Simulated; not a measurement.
The calculation used an electronic-structure code, DFT PBE, scalar-relativistic, plane waves, PAW. All cells share a 420 eV cutoff and Γ-centred k meshes spaced about 0.3 Å⁻¹ or finer (0.25 for metals, 2π included). These runs have no spin polarisation.

These are static total energies at zero pressure.

Compare these two cells of CuSbSe4, each relaxed at this level.

A.

```
Cu Sb Se
1.0
     3.82170    0.00000    0.00000
    -1.91085    3.30969    0.00000
     0.00000    0.00000   10.95254
Cu Sb Se
1 1 4
Direct
  0.66667 0.33333 0.50000
  0.66667 0.33333 0.00000
  0.33333 0.66667 0.61544
  0.00000 0.00000 0.83054
  0.00000 0.00000 0.16946
  0.33333 0.66667 0.38456
```

B.

```
Cu Sb Se
1.0
     2.29968    1.32772    7.68242
    -2.29968    1.32772    7.68242
     0.00000   -2.65544    7.68242
Cu Sb Se
1 1 4
Direct
  0.00000 0.00000 0.00000
  0.50000 0.50000 0.50000
  0.65167 0.65167 0.65167
  0.10926 0.10926 0.10926
  0.89074 0.89074 0.89074
  0.34833 0.34833 0.34833
```

Question: Which would you expect to be lower, and how large is the difference?

Answer: A is lower, by 69 meV/atom. A has space group P-6m2 (No. 187), 23.1 Å³/atom and no gap on its mesh; B has Cu and Sb ordered on fluorite sites, space group R-3m (No. 166), 23.5 Å³/atom and no gap. Counting Se atoms around Cu and Sb (those within 1.25 times the shortest such distance or 1.15 times the sum of covalent radii; a plus sign parts nearer from farther groups), A has Cu 6, Sb 6 and B has Cu 8, Sb 6+2. A holds Se–Se pairs (shortest 2.53 Å); in B the shortest Se–Se distance is 2.74 Å, near bonding range too. In A, Cu is surrounded by 6 Se at 2.54 Å; around Sb lie 6 Se at 2.88 Å; Se on its first site has 1 Se at 2.53 Å, 3 Cu at 2.54 Å and 3 Se at 3.23 Å; 1 more site not described. In B, Cu has 2 Se at 2.52 Å and 6 Se at 2.68 Å; around Sb lie 6 Se at 2.97 Å and 2 Se at 3.50 Å; around Se on its first site lie 3 Cu at 2.68 Å, 3 Se at 2.74 Å, 3 Se at 3.43 Å and 1 Sb at 3.50 Å; 1 more site not described. Both come from trial cells of a structure search, whose lowest cell (P2/m, 31.3 Å³/atom) lies 19 meV/atom below the lower of the two.

No dispersion correction is applied, so the spacing and binding between layers, chains or molecules are poorly described (P-6m2), and this can change margins and order among such cells. These runs have no spin–orbit coupling, which can matter for Sb. No Hubbard U is applied to the 3d shell of Cu. Trial moments fell under 0.15 μB along the way in P-6m2 and R-3m; another start might hold them. Cells relaxed within their symmetry can be saddle points. Some types were kept out of the candidates beforehand, so the set may lack a known form.

Timing: 5 of the runs behind this (PBE cell relaxation; inputs of 6 atoms) took 2 to 17 min of wall time each (median 2.7 min), on 1 to 4 threads of Arm Neoverse V1. Launch command of the longest: `dft run input.yaml --threads 1 --pin off --max-ram 2560MiB --backend cpu --events-out ev --progress --plain --runs-dir out`. The hosts were shared, and the program was a development build.
